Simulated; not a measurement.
The base level is DFT PBE, scalar-relativistic, plane waves, PAW. Cutoff 420 eV, Γ-centred meshes of about 0.25 Å⁻¹ or finer for metals and 0.3 Å⁻¹ for insulators (2π included), Gaussian smearing. No spin polarisation.

Structures of SiBi₂Te₅, relaxed with PBE:

A.

```
Si Bi Te
1.0
    -4.01070    4.01070    4.23496
     4.01070   -4.01070    4.23496
     4.01070    4.01070   -4.23496
Si Bi Te
1 2 5
Direct
  0.01843 0.01843 0.00000
  0.78869 0.28869 0.50000
  0.28869 0.78869 0.50000
  0.71422 0.18512 0.00000
  0.18512 0.18512 0.47090
  0.71422 0.71422 0.52910
  0.18512 0.71422 0.00000
  0.32851 0.32851 0.00000
```

B.

```
Si Bi Te
1.0
     4.02742   -4.55774    0.00000
     4.02742    4.55774    0.00000
     0.00000    0.00000    8.52601
Si Bi Te
1 2 5
Cartesian
  0.0000 0.0000 0.0000
  4.0274 -1.6063 0.0000
  4.0274 1.6063 0.0000
  6.0281 0.0000 1.9376
  2.0268 0.0000 1.9376
  2.0268 0.0000 6.5884
  6.0281 0.0000 6.5884
  4.0274 0.0000 4.2630
```

With PBE the energies per atom relative to A are: B +122 meV.

**Question.** Does r2SCAN, as single points on these cells at 500 eV, keep the order?

**Answer.** The order stays A < B.

```json
{"cell": "A", "group": "I4mm", "coarse PBE screen (meV/atom, to 10)": "0", "PBE, fine mesh (meV/atom)": "0", "r2SCAN at the PBE cell (meV/atom)": "0", "r2SCAN pressure (GPa)": "-0.6", "gap PBE (eV)": "0.00", "gap r2SCAN (eV)": "0.00"}
{"cell": "B", "group": "Cmmm", "coarse PBE screen (meV/atom, to 10)": "110", "PBE, fine mesh (meV/atom)": "122", "r2SCAN at the PBE cell (meV/atom)": "148", "r2SCAN pressure (GPa)": "-0.6", "gap PBE (eV)": "0.00", "gap r2SCAN (eV)": "0.00"}
```

Energies count from A, gaps are read on the mesh, and pressure is positive in compression.

Even the lowest cell shown lies +0.07 eV/atom against the elements' standard structures at this level. Spin–orbit coupling, which can matter for Bi and Te, is left out. Cells relaxed within their symmetry can be saddle points.

Wall time of the runs with 8 atoms in the input, where recorded: r2SCAN single point (2 runs), 1.8 to 2.1 min each; PBE cell relaxation (2 runs), 4.7 to 5.4 min each. They ran on one thread of AMD EPYC 7R43 (Zen 3). Launch command: `dft run input.yaml --threads 1 --pin off --max-ram 2560MiB --backend cpu --events-out ev --progress --plain --runs-dir out`. Each time covers all that its run computed. The hosts were shared, and the program was a development build.
